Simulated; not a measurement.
# GaBi₂B (ordering on zincblende) by several functionals

All numbers come from a plane-wave code. These are computed values for a non-magnetic cell that may be hypothetical; none is a measurement.

The cell is an ordered 4-atom cell of GaBi₂B on the zincblende lattice (P-4m2); cell and atoms were relaxed with r2SCAN. The symmetry is P-4m2 (No. 115, tetragonal); a = 4.170 Å, c = 6.024 Å in the conventional setting, 26.18 Å³ an atom. B is surrounded by 4 Bi at 2.47 Å; Bi is surrounded by 2 B at 2.47 Å and 2 Ga at 2.69 Å; Ga is surrounded by 4 Bi at 2.69 Å.

```
B Bi Ga
1.0
     4.16977    0.00000    0.00000
     0.00000    4.16977    0.00000
     0.00000    0.00000    6.02376
B Bi Ga
1 2 1
Direct
  0.00000 0.00000 0.00000
  0.00000 0.50000 0.21889
  0.50000 0.00000 0.78111
  0.50000 0.50000 0.50000
```

Relaxed lattice by functional, symmetry kept:
```tsv
functional	k mesh	a (Å)	c (Å)	volume (Å³/atom)
PBE	6×6×4	4.201	6.127	27.03
r2SCAN	6×6×4	4.170	6.024	26.18
```

Gaps on the r2SCAN cell, each the least over its mesh and the special points:
```json
{"level": "PBE", "k mesh": "6×6×4", "gap (eV)": "none (overlap 0.70)", "kind": "–", "edges": "–", "least direct gap (eV)": "–", "rough cost": "26 core-seconds"}
{"level": "PBE+SOC", "k mesh": "6×6×4", "gap (eV)": "none (overlap 0.87)", "kind": "–", "edges": "–", "least direct gap (eV)": "–", "rough cost": "70 core-seconds"}
{"level": "r2SCAN", "k mesh": "6×6×4", "gap (eV)": "none (overlap 0.60)", "kind": "–", "edges": "–", "least direct gap (eV)": "–", "rough cost": "30 core-seconds"}
```
All runs use a smearing of 0.02 eV.
Wave cutoffs: 420 eV, 500 eV (r2SCAN).
Costs come from shared machines and give only the order; PBE's includes the band path. The runs had 2 threads of Arm Neoverse V1, with other jobs on the host.

r2SCAN gives no gap: the lowest nominally empty band dips 0.60 eV below the top of the last filled one (its bottom at R, the top at Γ), so the cell is a metal or semimetal at this level. With PBE+SOC the bands overlap by 0.87 eV (counted from 1, band 46 peaks at Γ and band 47 bottoms out at R): no gap.

No level opens a gap, but no hybrid is among them, and semilocal functionals can close a real gap.

Only the levels marked +SOC include spin-orbit coupling.
